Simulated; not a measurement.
YScO₃: stable or not

The cell was found from a structure generator's guess, not taken from experiment.

The calculation used an electronic-structure code, DFT PBE, scalar-relativistic, plane waves, PAW. Plane waves to 420 eV, a 6×6×6 mesh through Γ for the 10-atom cell and 0.02 eV Gaussian smearing; no spin polarisation.

```cif
data_structure
_symmetry_space_group_name_H-M 'R3c:H'
_symmetry_Int_Tables_number 161
_cell_length_a 5.5863
_cell_length_b 5.5863
_cell_length_c 14.5252
_cell_angle_alpha 90.000
_cell_angle_beta 90.000
_cell_angle_gamma 120.000
_cell_volume 392.56
loop_
_atom_site_label
_atom_site_type_symbol
_atom_site_symmetry_multiplicity
_atom_site_Wyckoff_symbol
_atom_site_fract_x
_atom_site_fract_y
_atom_site_fract_z
_atom_site_occupancy
Y1 Y 6 a 0.00000 0.00000 0.13649 1
Sc1 Sc 6 a 0.33333 0.66667 0.02138 1
O1 O 18 b 0.72420 0.03529 0.25293 1
```

The zero of energy is the elements' standard structures at the same level (O₂ as a molecule); no fitted shifts are applied.

Question: These tests were run: energy against the elements; random kick, then relaxation without symmetry; phonons at Γ. What do they show?

Answer:

```
                                         test                        result
                  energy against the elements                −3.523 eV/atom
random kick, then relaxation without symmetry                       returns
                                 phonons at Γ  lowest optical mode 159 cm⁻¹
```

It fails none of these tests. Other phases of the system weren't compared here, so this isn't yet thermodynamic stability. Phonons away from Γ weren't computed.

The kick test ran on a coarse mesh. The run for the phonons used a 6×6×6 k mesh.

Wall times, where recorded: PBE single point (10 atoms), 23 s; PBE cell relaxation (2 runs, 10 atoms), 73 s to 3.8 min each; PBE phonon run, 25 min. They ran on one thread of AMD EPYC 7R43 (Zen 3). Launch command: `dft run input.yaml --threads 1 --pin off --max-ram 2560MiB --backend cpu --events-out ev --progress --plain --runs-dir out`. Each time covers all that its run computed. The hosts were shared, and the program was a development build.
